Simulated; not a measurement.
Suppose IrRhC6N6 takes space group Fm-3m (No. 225), with Ir on 4a; Rh on 4b; C on 24e; N on 24e. The cell of IrRhC6N6 is invented: cyanide-bridged rock-salt net of two metals, 0 guest cations a cell.

Computed with DFT PBE, scalar-relativistic, plane waves, PAW. Cutoff 420 eV, Γ-centred mesh, Gaussian smearing, no spin polarisation.

The zero of energy is the elements' standard structures at the same level (N₂ as a molecule); no fitted shifts are applied.

Question: Which cell and coordinates does it relax to?

Answer:

Space group Fm-3m (No. 225). a = 10.320 Å, b = 10.320 Å, c = 10.320 Å, α = 90.00°, β = 90.00°, γ = 90.00°
| atom | site | symmetry | x | y | z |
| --- | --- | --- | --- | --- | --- |
| Ir | 4a | m-3m | 0.0000 | 0.0000 | 0.0000 |
| Rh | 4b | m-3m | 0.5000 | 0.0000 | 0.0000 |
| C | 24e | 4m.m | 0.1952 | 0.0000 | 0.0000 |
| N | 24e | 4m.m | 0.3077 | 0.0000 | 0.0000 |

Ir has 6 C at 2.01 Å; Rh has 6 N at 1.98 Å; around C lie 1 N at 1.16 Å and 1 Ir at 2.01 Å; N is surrounded by 1 C at 1.16 Å and 1 Rh at 1.98 Å. Another local minimum with the same sites may exist.

Question: Where does its energy lie, and is it a metal?

Answer: The energy over the elements is +0.220 eV/atom and the gap on the 4×4×4 mesh of the 14-atom cell is 3.10 eV. The separate elements lie lower, so it is unstable against them.

The last run used Gaussian smearing of 0.02 eV. These runs have no spin–orbit coupling, which can matter for Ir. Kohn–Sham gaps at this level usually fall short of measured ones. The reference form of C is held partly by dispersion forces, which this level lacks. A structure relaxed within its symmetry needn't be a true minimum.

Wall times with 14 atoms in the input, where recorded: PBE single point, 26 s; PBE cell relaxation (2 runs), 25 to 67 s each. They ran on one thread of Intel Xeon Platinum 8259CL (Skylake/Cascade Lake). Launch command: `dft run input.yaml --threads 1 --pin off --max-ram 2560MiB --backend cpu --events-out ev --progress --plain --runs-dir out`. Each time covers all that its run computed. The hosts were shared, so the times are rough. The program was a development build.
